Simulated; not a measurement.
# TaAs2: the cost of one run

Computed with an electronic-structure code (DFT PBE, scalar-relativistic, plane waves, PAW, unless a step's input says otherwise).

3 further runs of the same task are left out: 1 that didn't finish, 2 set aside as unsound or not needed.

## Step 1: The system as given

It takes space group C2/m (No. 12, monoclinic). The conventional cell has a = 9.436 Å, b = 3.419 Å, c = 7.840 Å, α = 90.00°, β = 119.71°, γ = 90.00°. Ta (site symmetry m) has 8 As at 2.68 to 2.75 Å and 1 Ta at 3.03 Å as nearest neighbours. As (site symmetry m) has 1 As at 2.47 Å and 3 Ta at 2.68 Å as nearest neighbours. As (site symmetry m) is surrounded by 5 Ta at 2.72 to 2.75 Å.

As a file:

```xyz
6
Lattice="4.7179 -1.7095 0.0059 4.7179 1.7095 0.0059 -3.8943 0.0000 6.8040" Properties=species:S:1:pos:R:3 pbc="T T T"
Ta    4.8214    0.0000    5.4839
Ta    0.7202    0.0000    1.3320
As   -0.7292    0.0000    3.5911
As    6.2708    0.0000    3.2248
As    2.1338    0.0000    6.0807
As    3.4078    0.0000    0.7351
```

It goes back to an entry of the Materials Project.

It is the result of an earlier relaxation at this level (volume 18.31 Å³/atom; gap on the mesh: none (metal)).

Bulk energy on matching settings, from an earlier run: -6548.6467 eV/atom.

## Step 2: Cutting the (001) slab

Miller indices refer to the conventional cell of the relaxed bulk, C2/m (No. 12): a = 9.436 Å, b = 3.419 Å, c = 7.840 Å, α = 90.00°, β = 119.71°, γ = 90.00°.

Cut from the relaxed bulk: a (001) slab, 13.2 Å thick as cut, with 15 Å of vacuum; its outer planes are As (top) and As (bottom).

The slab as cut. Its planes from the bottom up:

```csv
plane,atoms per cell,height over the lowest (Å)
1,As,0.00
2,Ta,1.89
3,As,2.49
4,As,3.95
5,Ta,4.55
6,As,6.43
7,As,6.81
8,Ta,8.69
9,As,9.29
10,As,10.76
11,Ta,11.36
12,As,13.24
```

## Step 3: The slab as cut, atoms at the bulk's places

A dipole layer in the vacuum cancels the field that periodic copies would set up if the slab's two faces differ.

Contents of input.yaml:

```yaml
crystal:
  lattice:
    - [3.4190527366, 0.0, 0.0]
    - [-1.7095263683, 4.7179293671, 0.0]
    - [0.0, 0.0, 28.2426902971]
  atoms:
    - { symbol: As, position: [0.0768040462, 0.1536080924, 0.2655554383] }
    - { symbol: Ta, position: [0.4883057075, 0.9766114151, 0.3323276039] }
    - { symbol: As, position: [0.7730539298, 0.5461078596, 0.353578901] }
    - { symbol: As, position: [0.0505560925, 0.1011121851, 0.405335237] }
    - { symbol: Ta, position: [0.3353043148, 0.6706086296, 0.4265865341] }
    - { symbol: As, position: [0.7468059761, 0.4936119522, 0.4933586997] }
    - { symbol: As, position: [0.4886090574, 0.9772181147, 0.5066413003] }
    - { symbol: Ta, position: [0.9001107187, 0.8002214374, 0.5734134659] }
    - { symbol: As, position: [0.184858941, 0.3697178819, 0.594664763] }
    - { symbol: As, position: [0.4623611037, 0.9247222074, 0.646421099] }
    - { symbol: Ta, position: [0.747109326, 0.4942186519, 0.6676723961] }
    - { symbol: As, position: [0.1586109873, 0.3172219746, 0.7344445617] }
basis:
  ecutwfc: 420
kpoints:
  mp_grid: { grid: [11, 8, 1] }
hamiltonian:
  xc: pbe
scf:
  occupations: { method: gaussian, width: 0.1 }
output:
  forces: true
  stress: true
  eigenvalues: true
efield:
  axis: 3
  dipole_correction: true
  ramp_width: 0.04
```

On the command line:

```sh
$ dft run input.yaml --threads 1 --pin off --max-ram 2560MiB --backend cpu --events-out ev --progress --plain --runs-dir out
```

What time and memory should one allow on 1 thread of Arm Neoverse V2, shared host?

About 3.1 min, with a peak of 1.6 GiB.
